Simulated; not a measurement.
**NaSr4B3N6 — ⁸⁷Sr NMR of the central transition**

Cell: a structure deposited in the COD, its atoms then relaxed with PBE in this cell.

Space group Im-3m (No. 229); a = 7.5680 Å.

```csv
site,Wyckoff,site symmetry,x,y,z
Na,2a,m-3m,0.0000,0.0000,0.0000
Sr,8c,.-3m,0.2500,0.2500,0.2500
B,6b,4/mm.m,0.5000,0.0000,0.0000
N,12e,4m.m,0.3220,0.0000,0.0000
```

One atom of each set is listed; the run and its k-mesh use a cell of 14 atoms with edges of 6.55, 6.55, 6.55 Å.

Level of theory: DFT, r2SCAN, plane waves and PAW, scalar-relativistic, 500 eV cutoff, Γ-centred 5×5×5 k-points, Fermi–Dirac smearing 0.02 eV.

⁸⁷Sr has I = 9/2 and Q = 305.0 mb (Pyykkö 2018); at 35.2 T its Larmor frequency is ν₀ = 65.2 MHz. Only the quadrupole interaction is simulated: positions count from each site's isotropic chemical shift, and shift anisotropy, dipolar and J coupling are left out.

(1) Simulate the second-order pattern (static powder, Gaussian broadening 10 kHz) of site Sr (6 N at 2.73 Å).

Results:

(1) The calculation gives C_Q = -49.7 MHz and η = 0.00, so ν_Q = 2.07 MHz and the centre of gravity lies at -809 ppm (-52.7 kHz).

(offset (kHz), height): (-192.7, 0), (-182.8, 21), (-172.8, 100), (-162.8, 70), (-152.9, 50), (-142.9, 41), (-133.0, 37), (-123.0, 34), (-113.1, 31), (-103.1, 30), (-93.2, 28), (-83.2, 27), (-73.3, 27), (-63.3, 26), (-53.4, 25), (-43.4, 25), (-33.5, 25), (-23.5, 25), (-13.6, 25), (-3.6, 24), (6.3, 20), (16.3, 20), (26.3, 21), (36.2, 22), (46.2, 24), (56.1, 26), (66.1, 30), (76.0, 35), (86.0, 49), (95.9, 71), (105.9, 15), (115.8, 0)

An axis of threefold or higher order runs through Sr, so V_zz lies along it and η is zero.

The largest force is 0.3 eV/Å, so the atoms aren't at the calculated equilibrium and relaxing them would move these values. Without spin–orbit coupling (the program notes it for Sr) the gradients can shift by some per cent, and by up to a factor of two, as the program warns.

Timing: the run behind this (14 atoms in its input) took 22 s of wall time on one thread of Arm Neoverse V2. Launch command: `dft run input.yaml --threads 1 --pin off --max-ram 2560MiB --backend cpu --events-out ev --progress --plain --runs-dir out`. The host was shared, and the program was a development build.
